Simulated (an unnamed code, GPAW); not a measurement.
GeSe₂: PBE in single-zeta orbitals, run from Python

These are simulated results from GPAW 26.7.0, not measurements. The cell was built from a prototype and was relaxed with r2SCAN+rVV10 in plane waves (unnamed code). Not every such cell is a known phase. All runs are without spin polarisation.

The symmetry is P-3m1 (No. 164, trigonal); conventional cell a = 3.598 Å, c = 6.146 Å, 22.97 Å³ an atom. Around Ge lie 6 Se at 2.56 Å; around Se lie 3 Ge at 2.56 Å.

The basis is minimal: single zeta, one radial function for each shell that the log's basis lists. It describes the filled bands fairly and the empty ones poorly.

The script, run.py:

```python
import json
from ase import Atoms
from gpaw import GPAW, PW, FermiDirac

atoms = Atoms(['Ge', 'Se', 'Se'],
              cell=[[3.598319, -0.0, 0.0], [-1.799159, 3.116235, -0.0], [0.0, 0.0, 6.146157]],
              scaled_positions=[[0.0, 0.0, 0.0], [0.333333, 0.666667, 0.242379], [0.666667, 0.333333, 0.757621]],
              pbc=True)
calc = GPAW(mode='lcao', basis='sz(dzp)', h=0.2, xc='PBE', kpts={'size': (6, 6, 4), 'gamma': True},
            occupations=FermiDirac(0.02), maxiter=100, legacy_gpaw=True, txt='gpaw.txt')
atoms.calc = calc
res = {'energy': atoms.get_potential_energy(force_consistent=True)}
res['electrons'] = calc.get_number_of_electrons()
res['k'] = calc.get_ibz_k_points().tolist()
res['levels'] = [calc.get_eigenvalues(kpt=i).tolist() for i in range(len(res['k']))]
points = [[0.0, 0.0, 0.0], [0.5, 0.0, 0.0], [0.333333, 0.333333, 0.0], [0.0, 0.0, 0.5], [0.5, 0.0, 0.5], [0.333333, 0.333333, 0.5], [0.15, 0.0, 0.0], [0.5, 0.0, 0.35]]
bands = calc.fixed_density(kpts=points, symmetry='off', txt='bands.txt')
res['points'] = [bands.get_eigenvalues(kpt=i).tolist() for i in range(len(points))]
json.dump(res, open('results.json', 'w'))
print('free energy (eV):', round(res['energy'], 5))
```

Command: `python run.py`.

The log gpaw.txt, trimmed of paths, versions and times, then the last line on the terminal. An iter line gives the energy in eV and the logarithms of the changes of orbitals (plane waves alone) and density (c: converged):

```
___ ___ ___ _ _ _
 |   |   |_  | | | |

 | | | | | . | | | |

 |__ |  _|___|_____|  26.7.0
 |___|_|

Input parameters:
  basis: sz(dzp)
  h: 0.2
  kpts: {gamma: True,
         size: (6, 6, 4)}
  maxiter: 100
  mode: lcao
  occupations: {fixmagmom: False,
                name: fermi-dirac,
                width: 0.02}
  xc: PBE

System changes: positions, numbers, cell, pbc, initial_charges, initial_magmoms

Initialize ...

species:
  Ge:
    name:    Germanium
    Z:       32.0
    valence: 4
    core:    28
    charge:  0.0  # [|e|]
    compensation charges:
      type: gauss
      rc: 0.32  # [Å]
      lmax: 2
    cutoffs:
      filter: 1.77  # [Å]
      core: 3.42  # [Å]
    projectors
    | kind |    occ | energy [eV] | rcut [Å] |

    |------|--------|-------------|----------|

    |   4s |  2.000 |     -11.726 |    1.005 |

    |   4p |  2.000 |      -3.896 |    1.005 |

    |    s |        |      15.485 |    1.005 |

    |    p |        |      23.315 |    1.005 |

    |    d |        |       0.000 |    1.005 |

    LCAO basis set for Ge:
      Name: sz(dzp)
      Number of radial functions: 2
      Number of spherical harmonics: 4
        l=0, rc=6.6406 Bohr: 4s-sz confined orbital
        l=1, rc=8.9688 Bohr: 4p-sz confined orbital
      Number of RI-basis functions 0

  Se:
    name:    Selenium
    Z:       34.0
    valence: 6
    core:    28
    charge:  0.0  # [|e|]
    compensation charges:
      type: gauss
      rc: 0.27  # [Å]
      lmax: 2
    cutoffs:
      filter: 1.77  # [Å]
      core: 2.67  # [Å]
    projectors
    | kind |    occ | energy [eV] | rcut [Å] |

    |------|--------|-------------|----------|

    |   4s |  2.000 |     -17.277 |    0.847 |

    |   4p |  4.000 |      -6.512 |    1.005 |

    |    s |        |       9.935 |    0.847 |

    |    p |        |      20.699 |    1.005 |

    |    d |        |       0.000 |    0.847 |

    LCAO basis set for Se:
      Name: sz(dzp)
      Number of radial functions: 2
      Number of spherical harmonics: 4
        l=0, rc=5.7344 Bohr: 4s-sz confined orbital
        l=1, rc=7.2656 Bohr: 4p-sz confined orbital
      Number of RI-basis functions 0

Reference energy: -189304.702114  # eV

Spin-paired calculation

Convergence criteria:
 Maximum [total energy] change in last 3 cyles: 0.0005 eV / valence electron
 Maximum integral of absolute [dens]ity change: 0.0001 electrons / valence electron
 Maximum integral of absolute [eigenst]ate change: 4e-08 eV^2 / valence electron
 Maximum number of scf [iter]ations: 100
 (Square brackets indicate name in SCF output, whereas a 'c' in
 the SCF output indicates the quantity has converged.)

Symmetries present (total): 2

  ( 1  0  0)  (-1  0  0)
  ( 0  1  0)  ( 0 -1  0)
  ( 0  0  1)  ( 0  0 -1)

144 k-points: 6 x 6 x 4 Monkhorst-Pack grid + [1/12,1/12,1/8]
76 k-points in the irreducible part of the Brillouin zone
       k-points in crystal coordinates                weights
   0:     0.00000000    0.00000000    0.00000000          1/144
   1:     0.00000000    0.00000000    0.25000000          2/144
   2:     0.00000000    0.00000000    0.50000000          1/144
   3:     0.00000000    0.16666667   -0.25000000          2/144
   4:     0.00000000    0.16666667    0.00000000          2/144
   5:     0.00000000    0.16666667    0.25000000          2/144
   6:     0.00000000    0.16666667    0.50000000          2/144
   7:     0.00000000    0.33333333   -0.25000000          2/144
   8:     0.00000000    0.33333333    0.00000000          2/144
   9:     0.00000000    0.33333333    0.25000000          2/144
          ...
  75:     0.50000000    0.50000000    0.50000000          1/144

Wave functions: LCAO
  Diagonalizer: Serial LAPACK
  Atomic Correction: dense with blas
  Data-type: complex

Occupation numbers: Fermi-Dirac:
  width: 0.0200  # eV

Eigensolver
   LCAO using direct dense diagonalizer

Densities:
  Coarse grid: 16*16*32 grid
  Fine grid: 32*32*64 grid
  Total Charge: 0.000000

Density mixing:
  Method: separate
  Backend: msr1
  Linear mixing parameter: 0.05
  old densities: 10
  Width of damping distribution: 1.1
  Damping of long wavelength oscillations: 20

Hamiltonian:
  XC and Coulomb potentials evaluated on a 32*32*64 grid
  Using the PBE Exchange-Correlation functional
  Interpolation: tri-quintic (5. degree polynomial)
  Poisson solver: FastPoissonSolver using
    Stencil: 8*3+1=25 point O(h^6) finite-difference Laplacian
    FFT axes: [np.int64(0), np.int64(1), np.int64(2)]
    FST axes: []

XC parameters: PBE with 2 nearest neighbor stencil

Total number of cores used: 1

Number of atoms: 3
Number of atomic orbitals: 12
Number of bands in calculation: 12
Number of valence electrons: 16
Bands to converge: occupied
Positions:
   0 Ge     0.000000    0.000000    0.000000    ( 0.0000,  0.0000,  0.0000)
   1 Se    -0.000001    2.077491    1.489699    ( 0.0000,  0.0000,  0.0000)
   2 Se     1.799161    1.038744    4.656458    ( 0.0000,  0.0000,  0.0000)

Unit cell:
           periodic     x           y           z      points  spacing
  1. axis:    yes    3.598319   -0.000000    0.000000    16     0.1948
  2. axis:    yes   -1.799159    3.116235   -0.000000    16     0.1948
  3. axis:    yes    0.000000    0.000000    6.146157    32     0.1921

  Lengths:   3.598319   3.598318   6.146157
  Angles:   90.000000  90.000000 119.999998

Effective grid spacing dv^(1/3) = 0.2034

iter:   1   -10.183475        c
iter:   2   -10.053250        c -1.11
iter:   3    -9.648000        c -1.17
iter:   4    -9.637061        c -1.71
iter:   5    -9.634487        c -2.02
iter:   6    -9.634358c       c -2.91
iter:   7    -9.634346c       c -3.42
iter:   8    -9.634346c       c -4.37c

Converged after 8 iterations.

Energy contributions relative to reference atoms: (reference = -189304.702114)

Kinetic:        +47.886225
Potential:      -42.270615
External:        +0.000000
XC:             -15.345819
Entropy (-ST):   -0.001772
Local:           +0.096748
SIC:             +0.000000
--------------------------
Free energy:     -9.635232
Extrapolated:    -9.634346

Showing only first 2 kpts
 Kpt  Band  Eigenvalues  Occupancy
  0     6      5.45722    2.00000
  0     7      5.50527    1.99998
  0     8      6.23327    0.00000
  0     9      9.05786    0.00000

  1     6      5.51671    1.99996
  1     7      5.51809    1.99996
  1     8      7.16558    0.00000
  1     9      8.93734    0.00000

Fermi level: 5.73483

Gap: 0.042 eV
Transition (v -> c):
  (s=0, k=18, n=7, [0.17, -0.17, -0.25]) -> (s=0, k=75, n=8, [0.50, 0.50, 0.50])
Direct/indirect transitions are different
Direct gap: 0.728 eV
Transition at: (s=0, k=0, n=7, [0.00, 0.00, 0.00])

free energy (eV): -9.63523
```

The gap in the log is over the mesh alone; results.json adds the listed points. PBE in single-zeta orbitals gives a gap of 0.04 eV. On the same cell, plane-wave PBE (unnamed code, 12×12×4 k points and the special points) gives no gap (an overlap of 0.15 eV at the points read) and r2SCAN a gap of 0.09 eV; on shared hosts these took about 14 and 32 core-seconds on the 3-atom cell. Semilocal gaps usually lie below measured ones.

Spin-orbit coupling is left out.
